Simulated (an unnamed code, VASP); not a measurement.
# BeH4 in VASP and in the unnamed code

The input INCAR:

```
ALGO = Normal
EDIFF = 1E-7
EDIFFG = -0.04
ENCUT = 600
GGA = PE
IBRION = 2
ISIF = 3
ISMEAR = 0
LASPH = T
LCHARG = F
LREAL = F
LWAVE = F
NELM = 80
NSW = 90
PREC = Accurate
SIGMA = 0.1
```

File KPOINTS:

```
k-points
0
Gamma
  4 4 4
```

The input POSCAR:

```
BeH4
1.0
    3.9817674600      0.0000000000      0.0000000000
    0.0000000000      3.9817674600      0.0000000000
    0.0000000000      0.0000000000      4.3474981200
Be H
2 8
Direct
    0.5000000000      0.5000000000      0.5000000000
    0.0000000000      0.0000000000      0.0000000000
    0.7681326900      0.3523626900      0.8421742300
    0.8523626900      0.2681326900      0.3421742300
    0.1476373100      0.7318673100      0.3421742300
    0.6476373100      0.7681326900      0.1578257700
    0.2681326900      0.1476373100      0.6578257700
    0.7318673100      0.8523626900      0.6578257700
    0.2318673100      0.6476373100      0.8421742300
    0.3523626900      0.2318673100      0.1578257700
```

Input for the unnamed code:

```yaml
crystal:
  lattice:
    - [3.98176746, 0.0, 0.0]
    - [0.0, 3.98176746, 0.0]
    - [0.0, 0.0, 4.34749812]
  atoms:
    - { symbol: Be, position: [0.5, 0.5, 0.5] }
    - { symbol: Be, position: [0.0, 0.0, 0.0] }
    - { symbol: H, position: [0.76813269, 0.35236269, 0.84217423] }
    - { symbol: H, position: [0.85236269, 0.26813269, 0.34217423] }
    - { symbol: H, position: [0.14763731, 0.73186731, 0.34217423] }
    - { symbol: H, position: [0.64763731, 0.76813269, 0.15782577] }
    - { symbol: H, position: [0.26813269, 0.14763731, 0.65782577] }
    - { symbol: H, position: [0.73186731, 0.85236269, 0.65782577] }
    - { symbol: H, position: [0.23186731, 0.64763731, 0.84217423] }
    - { symbol: H, position: [0.35236269, 0.23186731, 0.15782577] }
basis:
  ecutwfc: 420
kpoints:
  mp_grid: { grid: [4, 4, 4] }
hamiltonian:
  xc: pbe
scf:
  occupations: { method: gaussian, width: 0.1 }
  lower_state_search: "off"
output:
  forces: true
  stress: true
  eigenvalues: true
relax:
  adjacent_minimum: "off"
  f_tol: 0.04
  max_steps: 70
  cell: { stress_tol: 0.4 }
```

Change from the starting cell: species swapped into the Pd4S type (P-42_1c, No. 114).

Alike in both runs: task relaxation of cell and atoms; functional PBE; k mesh 4 × 4 × 4; occupations gaussian, width 0.1 eV; no spin polarisation.

|  | VASP | unnamed code |
| --- | --- | --- |
| version | VASP 6.6.1 | unnamed code |
| potentials or method | VASP PAW PBE potentials, release 64 (Be, H) | scalar-relativistic, plane waves, PAW |
| plane-wave cutoff (eV) | 600 | 420 |
| valence electrons in the cell | 12 | 12 |

```csv
,VASP,unnamed code,unnamed code less VASP
"gap on the k mesh at the Fermi level, each at its own relaxed structure (eV)",none,none,-
relaxed volume (Å³/atom),4.90,4.89,-0.012
relaxed cell length with the largest relative difference (Å),3.684,3.679,-0.0045
energy change over the relaxation (meV/atom),-363,-364,-0.4
```

A gap of «none» marks a metal or a gap that the smearing closes.

Caveats: the k mesh is coarse (spacing up to 0.39 Å⁻¹), so the values aren't converged; the volume moved by over 15 % (VASP).

Cost of the runs:

- unnamed code: 16 s of wall time on 1 thread of an Arm Neoverse V1, started by `dft run input.yaml --threads 1 --pin off --max-ram 2048MiB --backend cpu --events-out ev --progress --plain --runs-dir out`.

Each run was timed once on a shared host, so it is rough. The unnamed code's time covers its whole relaxation, of 8 steps. The unnamed code was a development build. These times show the scale of the cost.
